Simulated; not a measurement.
The calculation used DFT PBE, scalar-relativistic, plane waves, PAW. Settings: cutoff 420 eV, Γ-centred meshes spaced at most about 0.3 Å⁻¹, and about 0.25 Å⁻¹ or finer for metals (2π included), Gaussian smearing. No spin polarisation in the final relaxations.

Temperature and zero-point effects are left out.

Two relaxed structures of TiSi₄Mo:

A.

Space group P4/mmm (No. 123). a = 3.204 Å, b = 3.204 Å, c = 8.121 Å, α = 90.00°, β = 90.00°, γ = 90.00°
```
atom  site  symmetry       x       y       z
  Ti    1d     4/mmm  0.5000  0.5000  0.5000
  Si    2g       4mm  0.0000  0.0000  0.3267
  Si    2h       4mm  0.5000  0.5000  0.8363
  Mo    1a     4/mmm  0.0000  0.0000  0.0000
```

B.

Space group Cmmm (No. 65). a = 4.574 Å, b = 8.022 Å, c = 4.543 Å, α = 90.00°, β = 90.00°, γ = 90.00°
```csv
atom,site,symmetry,x,y,z
Ti,2a,mmm,0.0000,0.0000,0.0000
Si,4i,m2m,0.5000,0.1698,0.0000
Si,4j,m2m,0.0000,0.1653,0.5000
Mo,2c,mmm,0.5000,0.0000,0.5000
```

Question: Which placement of the atoms is lower in energy, and by how much?

Answer: They are level within the accuracy (4 meV/atom apart, with A the lower in these runs). The two share one framework of sites and differ in which element sits where. A has space group P4/mmm (No. 123), 13.9 Å³/atom and no gap on its mesh; B has space group Cmmm (No. 65), 13.9 Å³/atom and no gap. Counting Si atoms around Mo and Ti (those within 1.25 times the shortest such distance or 1.15 times the sum of covalent radii), A and B both have Ti 10, Mo 10. In A, around Ti lie 10 Si at 2.67–2.73 Å and 4 Ti at 3.20 Å; Si on its first site has 4 Si at 2.62 Å, 1 Mo at 2.65 Å, 4 Ti at 2.67 Å, 1 Si at 2.81 Å and 4 Si at 3.20 Å; Mo is surrounded by 10 Si at 2.63–2.65 Å and 4 Mo at 3.20 Å; 1 more site not described. In B, around Ti lie 10 Si at 2.63–2.66 Å and 4 Mo at 3.22 Å; Si on its first site is surrounded by 5 Si at 2.62–2.72 Å, 2 Mo at 2.65 Å, 3 Ti at 2.65–2.66 Å and 4 Si at 3.22 Å; around Mo lie 10 Si at 2.64–2.68 Å and 4 Ti at 3.22 Å; 1 more site not described. Both come from invented guesses.

The k mesh leaves some 4 meV/atom of noise in the energy of each metallic cell. Cells relaxed within their symmetry can be saddle points.

Cost: of two of the runs behind this (PBE cell relaxation; inputs of 6 atoms), the shorter needed 78 s of wall time and the longer 1.9 min, on one thread of Intel Xeon Platinum 8375C (Ice Lake). Launch command: `dft run input.yaml --threads 1 --pin off --max-ram 2560MiB --backend cpu --events-out ev --progress --plain --runs-dir out`. The hosts were shared with other jobs. The program was a development build.
